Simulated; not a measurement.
Input

```yaml
crystal:
  lattice:
    - [2.8905542731, 0.0, 0.0]
    - [-1.4452771365, 2.5032934315, 0.0]
    - [0.0, 0.0, 9.5577310213]
  atoms:
    - { symbol: Ag, position: [0.3333333333, 0.6666666667, 0.25] }
    - { symbol: Ag, position: [0.6666666667, 0.3333333333, 0.75] }
    - { symbol: Ag, position: [1.0, 1.0, 1.0] }
    - { symbol: Ag, position: [1.0, 1.0, 0.5] }
hamiltonian:
  xc: r2scan
  pseudopotentials:
    kind: paw
    paw:
      Ag: "pseudopotentials/Ag.paw"
basis:
  ecutwfc: 500
  fft_grid_basis: typed
kpoints:
  mp_grid: { grid: [16, 16, 5], shift: [0, 0, 0] }
magnetization:
  spin_polarized: false
scf:
  occupations: { method: fermi_dirac, width: 0.1 }
output:
  write_density: true
  write_potential: true
  elf: true
  volumetric_format: npy
```

Output

```
Engine: dft, x86_64-unknown-linux-gnu
Pseudopotentials: kind: paw
Pseudopotential: Ag, paw, valence charge 19, recommended cutoff 500 eV (meta_gga) 
Functional definition: r2SCAN
  parameter k0 = 0.174
  parameter k1 = 0.065
  parameter a1 = 4.9479
  exchange = r2scan_x(k0 = k0, k1 = k1, a1 = a1)
  correlation = r2scan_c
Crystal: 4 atoms, lattice volume = 69.159 Å³
Basis set: ecut = 500 eV, 1763 PW (Γ), exchange–correlation on 96×96×288 points (64 copies of the dense FFT grid, shifted against one another)
Bands: 46, of which v1, the nominal top of the filled ones, is band 38 counted from 1 (37 counted from 0)
Symmetry: 24 space group operations
Space group: P63/mmc (ITA 194), of the structure as read, at distance tolerance 4.1e-5 Å
k-points: 90 of 1280
Non-local potential: Ag, projectors of the file, l = 0: 3, l = 1: 2, l = 2: 2, l = 3: 1
PAW form: soft (Blöchl's): semilocal exchange-correlation on the pseudo side does not see the compensation charge
PAW frozen core: Ag, regenerated for the run's functional (the file was generated under x = pbe(κ = 0.804, μ = 0.2195149727645171), c = pbe(β = 0.06672455060314922))
PAW one-centre angular grid: Ag, 590 points (default); XC on 160 Gauss nodes
Initial density: superposition of atomic densities (neutral atoms: chi_scale 0, normalization atom), corrected by the library's trained network
Initial wavefunctions: pseudopotential atomic-orbital guess
Functional: x = r2scan, c = r2scan; τ floored in thin density (d = 2e-4 eV/Å³)
SCF iter   1: F=—  HF=-30415.800151 eV  |F-HF|=—  |Δ(HF+E_count)|=         —  Δρ=1.11e-2  dr2=7.91e-2  dr2_τ=2.20e-3  ethr=1.77e-3  ⟨swp⟩=5.6  Hψ=13336  notcnv=0  defer=99
SCF iter   2: F=—  HF=-30415.785990 eV  |F-HF|=—  |Δ(HF+E_count)|=   1.42e-2  Δρ=5.53e-3  dr2=1.50e-2  dr2_τ=1.86e-3  ethr=1.04e-4  ⟨swp⟩=2.3  Hψ=6734  notcnv=0  defer=117
SCF iter   3: F=—  HF=-30415.786420 eV  |F-HF|=—  |Δ(HF+E_count)|=   4.30e-4  Δρ=1.92e-3  dr2=2.25e-3  dr2_τ=7.72e-5  ethr=1.97e-5  ⟨swp⟩=1.0  Hψ=4024  notcnv=0  defer=117
SCF iter   4: F=—  HF=-30415.786574 eV  |F-HF|=—  |Δ(HF+E_count)|=   1.55e-4  Δρ=4.73e-4  dr2=7.55e-5  dr2_τ=1.02e-5  ethr=2.96e-6  ⟨swp⟩=2.0  Hψ=5821  notcnv=0  defer=117
SCF iter   5: F=—  HF=-30415.786681 eV  |F-HF|=—  |Δ(HF+E_count)|=   1.07e-4  Δρ=9.70e-5  dr2=6.38e-6  dr2_τ=3.32e-7  ethr=9.94e-8  ⟨swp⟩=2.1  Hψ=6288  notcnv=0  defer=117
SCF iter   6: F=—  HF=-30415.786697 eV  |F-HF|=—  |Δ(HF+E_count)|=   1.53e-5  Δρ=3.07e-5  dr2=5.21e-7  dr2_τ=1.92e-8  ethr=8.39e-9  ⟨swp⟩=2.0  Hψ=6004  notcnv=0  defer=117
SCF iter   7: F=—  HF=-30415.786697 eV  |F-HF|=—  |Δ(HF+E_count)|=   9.29e-7  Δρ=1.56e-5  dr2=1.35e-7  dr2_τ=1.01e-8  ethr=1.32e-10  ⟨swp⟩=7.9  Hψ=14630  notcnv=0
SCF iter   8: F=-30415.786698 eV  HF=-30415.786698 eV  |F-HF|=8.26e-9  |Δ(HF+E_count)|=   1.05e-7  Δρ=5.83e-6  dr2=2.00e-8  dr2_τ=6.66e-10  ethr=1.32e-10  ⟨swp⟩=2.6  Hψ=8024  notcnv=0
SCF 1 converged in 8 iterations: F = -30415.786698 eV  dr2 = 2.00e-8
SCF converged after 8 iterations
Free energy (F): -30415.786698 eV
Harris-Foulkes:  -30415.786698 eV  (|F-HF|=8.26e-9)
Internal energy: -30415.750358 eV  (E = F + TS)
E sigma→0 (E₀):  -30415.768528 eV
Entropy (-TS):   -0.036339 eV (-9.085 meV/atom)
Fermi energy:    17.031578 eV
--- Per-component energies (eV) ---
  E_band       = -1037.796794
  E_kinetic    = 2112.385073
  E_local      = -8881.049263  (includes V_loc(G=0)·N_el)
  E_nonlocal   = 325.064725
  E_hartree    = 4045.500823
  E_xc         = -713.829008
  E_vxc        = -1051.670642  (∫ρ·V_xc dr)
  E_paw        = -15689.545626  (= ΣΔE_a)
  E_vpaw       = -1709.256612  (= ΣTr[D̂ρ^β])
  E_aug_tail   = 0.000238  (compensation charges beyond the density's cutoff)
  E_vtau       = 75.716011  (kinetic-family band-sum trace: ∫τ·v_τ [+ j·A + Jᵃ·Aᵃ] dr)
  E_ewald      = -11612.240079
  E_core_change = -2.037243  (= ΣΔE_core)
  E_smearing   = -0.036339  (= −TS)
  E_closure    = 0.000000  (closes the sum)
  Σ components = -30415.786698   (vs F -30415.786698, Δ=0.00e0)
--- Band table (eV; the first three rows and the last of 90) ---
  k-point 0: bands = ["-77.5961", "-77.5903", "-77.5853", "-77.5795", "-40.2829", "-40.2082", "-40.2038", "-40.1488", "-40.1488", "-40.1398", "-40.1398", "-40.1344", "-40.1344", "-40.1284", "-40.1254", "-40.1254", "9.2018", "10.3857", "10.4839", "10.4864", "11.8853", "11.9316", "11.9316", "11.9465", "11.9465", "12.1361", "12.1361", "12.1755", "12.1755", "12.2824", "12.2885", "12.7843", "12.7843", "13.1110", "13.1110", "13.3020", "13.3020", "13.6886", "13.6886", "16.6745", "20.4986", "28.1963", "28.2141", "32.9924", "33.1570", "34.0750"]
  k-point 1: bands = ["-77.5957", "-77.5913", "-77.5843", "-77.5799", "-40.2792", "-40.2299", "-40.1820", "-40.1482", "-40.1482", "-40.1415", "-40.1415", "-40.1327", "-40.1327", "-40.1322", "-40.1260", "-40.1260", "9.2804", "10.2324", "10.4028", "10.5473", "11.8702", "11.9129", "11.9451", "11.9451", "11.9621", "11.9621", "12.1148", "12.1148", "12.1526", "12.1526", "12.8139", "12.8139", "13.0041", "13.0620", "13.0620", "13.3638", "13.3638", "13.6613", "13.6613", "16.1345", "21.1679", "26.2581", "30.1248", "33.0493", "33.1869", "33.8350"]
  k-point 2: bands = ["-77.5946", "-77.5931", "-77.5825", "-77.5810", "-40.2683", "-40.2513", "-40.1604", "-40.1467", "-40.1467", "-40.1443", "-40.1443", "-40.1432", "-40.1299", "-40.1299", "-40.1275", "-40.1275", "9.5082", "9.8541", "10.4493", "10.5096", "11.8181", "11.8352", "11.9796", "11.9796", "11.9949", "11.9949", "12.0765", "12.0765", "12.1003", "12.1003", "12.8866", "12.8866", "12.9755", "12.9755", "13.4768", "13.4768", "13.5851", "13.5851", "13.9702", "15.0700", "22.6207", "24.3701", "31.8591", "33.0930", "33.1785", "33.2801"]
  k-point 89: bands = ["-77.5771", "-77.5771", "-77.5720", "-77.5720", "-40.2547", "-40.2532", "-40.2483", "-40.2406", "-40.2299", "-40.2285", "-40.2156", "-40.2132", "-40.1793", "-40.1727", "-40.1684", "-40.1667", "10.9565", "10.9654", "11.2226", "11.2913", "11.4642", "11.5044", "11.6140", "11.6780", "12.0194", "12.0749", "12.0829", "12.1631", "12.6617", "12.6667", "12.9901", "13.0175", "13.5112", "13.5845", "13.7106", "13.7117", "19.5871", "19.9241", "21.1285", "21.3266", "21.4206", "21.7948", "23.2465", "23.9284", "24.7380", "25.1884"]
```

Launched by

```sh
dft run input.yaml --threads 1 --pin off --max-ram 3584MiB --backend cpu --events-out ev --progress --plain --runs-dir out
```

On 1 thread of Intel(R) Xeon(R) Platinum 8259CL CPU @ 2.50GHz (Skylake/Cascade Lake) (shared host) this took about 33 s of wall time and 32 s of CPU time.
